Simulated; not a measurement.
**What DFT gives for Ga₃CuF**

```xyz
5
Lattice="-0.0307 3.8100 0.0094 3.8047 -0.0307 -0.0303 1.9250 1.8778 -4.7772" Properties=species:S:1:pos:R:3 pbc="T T T"
F     1.9871    1.7482   -3.4878
Cu    3.9550    4.0023   -4.5315
Ga    1.8975    3.6566   -1.1856
Ga    3.8862    1.5916   -1.2580
Ga    3.8113    3.6539   -2.2975
```

Single point with PBE, with U_eff = 2.64 eV on Cu d (atomic projectors), collinear spin. Cutoff 420 eV, PAW datasets, 5×5×4 Γ-centred k mesh, fermi-dirac filling (width 0.1 eV).

The state carries no moments; the state need not be the lowest.

**Charges.** Bader charges in e: Ga +0.08 to +0.38, Cu -0.06, F -0.76. In the mean Ga gives up most and F takes most.
**Contacts.** Ga–Ga at 2.04 Å: least valence density 0.73 e/Å³ and ELF 0.44 there. Cu–Ga at 2.10 Å: least valence density 0.63 e/Å³ and ELF 0.32 there. F–Cu at 2.58 Å: least valence density 0.15 e/Å³ and ELF 0.07 there. Both are smooth PAW fields, read partly inside the augmentation spheres.
**Forces.** The largest is on Ga5: 6.74 eV/Å, components (-0.75, -3.79, -5.53). It makes 155° with the line to a nearest neighbour, Ga4 at 2.04 Å, pointing away from it.
**Electronic structure.** It is a metal, with about 1.6 states/eV a cell as the mean within 0.25 eV of the Fermi level, mostly Ga p (61 %) and F p (14 %).
**Stress.** The pressure is 36.7 GPa (compression positive), so with the atoms held at these fractions the cell would first expand; the forces are large, so a full relaxation may end otherwise. The principal stresses 32.2, 33.4, 44.5 GPa differ, so its shape would change too.

Origin: a cell with a point defect, so it need not be a known compound. Caveats: the input typed no starting moments; an odd electron count with no moments left, so an order that this cell can't hold may lie lower; the k mesh is coarse if the cell is a metal; atoms or cell far from equilibrium.

Cost: the run behind this (5 atoms in its input) took 3.9 min (wall time) on one thread (processor not recorded). The program was a development build.
